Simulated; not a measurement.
**Equation of state of manganese, simple cubic**

Computed with DFT, PBE, plane waves (420 eV) with PAW, scalar-relativistic.

The cell is scaled uniformly from the relaxed one, with fractional coordinates and shape fixed. Energies are extrapolated to zero smearing, pressures are those at the given smearing. Magnetic state: spin not included. It is not the lowest magnetic state of this structure.

```json
{"V (Å³/atom)": "10.494", "E − E₀ (meV/atom)": "134.6", "P (GPa)": "35.20"}
{"V (Å³/atom)": "10.971", "E − E₀ (meV/atom)": "53.8", "P (GPa)": "20.82"}
{"V (Å³/atom)": "11.448", "E − E₀ (meV/atom)": "11.4", "P (GPa)": "9.24"}
{"V (Å³/atom)": "11.925", "E − E₀ (meV/atom)": "0.1", "P (GPa)": "-0.12"}
{"V (Å³/atom)": "12.402", "E − E₀ (meV/atom)": "13.8", "P (GPa)": "-7.67"}
{"V (Å³/atom)": "12.879", "E − E₀ (meV/atom)": "47.9", "P (GPa)": "-13.76"}
{"V (Å³/atom)": "13.356", "E − E₀ (meV/atom)": "98.2", "P (GPa)": "-18.67"}
```

Fit a third-order Birch-Murnaghan equation.

V₀ = 11.88 Å³/atom, B₀ = 213 GPa, B₀′ = 4.3.

Run times: 7 timed runs behind this (PBE equation of state) took 4.5 to 6.3 s of wall time each (median 5.5 s), on one thread (processor not recorded). The program was a development build.
